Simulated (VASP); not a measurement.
A VASP 6.6.1 single-point calculation on GeSe

INCAR

```
EDIFF = 1E-9
ISMEAR = -1
ENCUT = 520
NBANDS = 17
LREAL = .FALSE.
GGA = PE
PREC = Accurate
LASPH = .FALSE.
NSW = 0
LCHARG = .FALSE.
ISIF = 2
SIGMA = 0.02
NELM = 88
LWAVE = .FALSE.
IBRION = -1
```

KPOINTS

```
KPOINTS created by Atomic Simulation Environment
0
Gamma
8 8 8
0 0 0
```

POSCAR

```
Ge Se
 1.0000000000000000
     0.0000000000000000    2.7546727541000000    2.7546727541000000
     2.7546727541000000    0.0000000000000000    2.7546727541000000
     2.7546727541000000    2.7546727541000000    0.0000000000000000
 Ge  Se
   1   1
Cartesian
  0.0000000000000000  0.0000000000000000  0.0000000000000000
  2.7546727541000000  2.7546727541000000  2.7546727541000000
```

The recommended PBE PAW datasets give the neutral cell 20 valence electrons.

Command

```
mpirun -np 1 vasp_std
```

Predict the outcome of this run.

It converged. Results: gap between bands v and c on the k mesh 0.34 eV; least direct gap on the k mesh 0.34 eV; pressure 5.7 GPa. Band v is the last that the valence electrons fill when counted band by band, and c is the next.

OSZICAR

```
N       E                     dE             d eps       ncg     rms          rms(c)
DAV:   1     0.119577016961E+03    0.11958E+03   -0.10297E+04  1096   0.249E+03
DAV:   2     0.595697373081E+01   -0.11362E+03   -0.10902E+03  1034   0.483E+02
DAV:   3    -0.808320774290E+01   -0.14040E+02   -0.13927E+02  1190   0.101E+02
DAV:   4    -0.845018939608E+01   -0.36698E+00   -0.36664E+00  1140   0.161E+01
DAV:   5    -0.845461930899E+01   -0.44299E-02   -0.44296E-02  1219   0.213E+00    0.351E+00
DAV:   6    -0.838434610207E+01    0.70273E-01   -0.17039E-01  1439   0.276E+00    0.214E+00
DAV:   7    -0.838539673689E+01   -0.10506E-02   -0.38248E-02  1120   0.975E-01    0.893E-01
DAV:   8    -0.838686952350E+01   -0.14728E-02   -0.46601E-03  1289   0.785E-01    0.857E-02
DAV:   9    -0.838684415235E+01    0.25371E-04   -0.50407E-04  1378   0.328E-01    0.324E-02
DAV:  10    -0.838686574396E+01   -0.21592E-04   -0.65344E-05  1184   0.539E-02    0.945E-03
DAV:  11    -0.838686716769E+01   -0.14237E-05   -0.18858E-05  1388   0.624E-02    0.304E-03
DAV:  12    -0.838686700891E+01    0.15877E-06   -0.11100E-06  1105   0.757E-03    0.205E-03
DAV:  13    -0.838686675875E+01    0.25016E-06   -0.15965E-07  1304   0.492E-03    0.767E-04
DAV:  14    -0.838686672277E+01    0.35975E-07   -0.19866E-08  1238   0.862E-04    0.262E-04
DAV:  15    -0.838686674424E+01   -0.21463E-07   -0.25962E-09  1169   0.624E-04    0.111E-04
DAV:  16    -0.838686675270E+01   -0.84597E-08   -0.27943E-10   597   0.141E-04    0.474E-05
DAV:  17    -0.838686674865E+01    0.40486E-08   -0.26481E-11   549   0.450E-05    0.579E-06
DAV:  18    -0.838686674847E+01    0.17872E-09    0.10468E-12   549   0.165E-05
   1 F= -.83868667E+01 E0= -.83868662E+01  d E =-.114453E-05
```

Standard output (part)

```
POSCAR found type information on POSCAR GeSe
 POSCAR found :  2 types and       2 ions
 LDA part: xc-table for (Slater+PW92), standard interpolation
 POSCAR, INCAR and KPOINTS ok, starting setup
 WAVECAR not read
 entering main loop
```

On sound settings PBE gives a gap of 0.34 eV on its mesh and a pressure of 5.7 GPa for the intended cell.

The VASP run behind this (2 atoms in its input) needed 20 s on one MPI rank of Intel Xeon Platinum 8488C. The host was shared with other jobs.
